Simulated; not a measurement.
Level of theory: DFT PBE, scalar-relativistic, plane waves, PAW. All cells share a 420 eV cutoff and Γ-centred k meshes spaced at most about 0.3 Å⁻¹ (about 0.25 or finer for metals, 2π included). No spin polarisation.

Each guess is relaxed in cell and atoms at zero pressure, on a coarse mesh first where it starts far from rest and then on a converged one. The steps can't lower the symmetry of the start, but it can rise. Energies are static (0 K, no zero-point motion).

Two unrelaxed guesses for Cs3SiPt:

A.

```xyz
5
Lattice="5.3400 0.0000 0.0000 0.0000 5.3400 0.0000 0.0000 0.0000 5.3400" Properties=species:S:1:pos:R:3 pbc="T T T"
Cs    0.0000    2.6700    2.6700
Cs    2.6700    2.6700    0.0000
Cs    2.6700    0.0000    2.6700
Si    0.0000    0.0000    0.0000
Pt    2.6700    2.6700    2.6700
```

B.

```xyz
5
Lattice="4.5805 0.0000 0.0000 -2.2902 3.9668 0.0000 0.0000 0.0000 7.1055" Properties=species:S:1:pos:R:3 pbc="T T T"
Cs    2.2902    0.0000    3.5528
Cs   -1.1451    1.9834    3.5528
Cs    1.1451    1.9834    3.5528
Si    0.0000    0.0000    0.0000
Pt    0.0000    0.0000    3.5528
```

Question: Where do they end, and which end is lower?

Answer: B ends lower, by 0.57 eV/atom. A: Pm-3m at 30.5 Å³/atom → Pm-3m (antiperovskite type) at 54.4 Å³/atom; B: P6/mmm at 25.8 Å³/atom → P6/mmm at 47.8 Å³/atom. Counting Cs or Pt atoms around Si (for each partner element, those within 1.25 times its shortest distance or 1.15 times the sum of covalent radii, where it is the nearest in units of that sum or under 1.3; a plus sign parts groups by distance over the sum of covalent radii; the shortest distance is added where it exceeds 1.18 times the sum of covalent radii), the end of A has Si 12 from 4.6 Å and the end of B has Si 2+12. End of A. Conventional cell: a = 6.479 Å. Cs has 2 Pt at 3.24 Å, 4 Si at 4.58 Å and 8 Cs at 4.58 Å; Si has 12 Cs at 4.58 Å; Pt is surrounded by 6 Cs at 3.24 Å. End of B. Conventional cell: a = 7.756 Å, c = 4.589 Å. Cs has 4 Cs at 3.88 Å, 2 Pt at 3.88 Å, 4 Si at 4.51 Å and 2 Cs at 4.59 Å; around Si lie 2 Pt at 2.29 Å and 12 Cs at 4.51 Å; around Pt lie 2 Si at 2.29 Å and 6 Cs at 3.88 Å.

Ends held by symmetry can be saddle points. These runs have no spin–orbit coupling, which can matter for Pt.
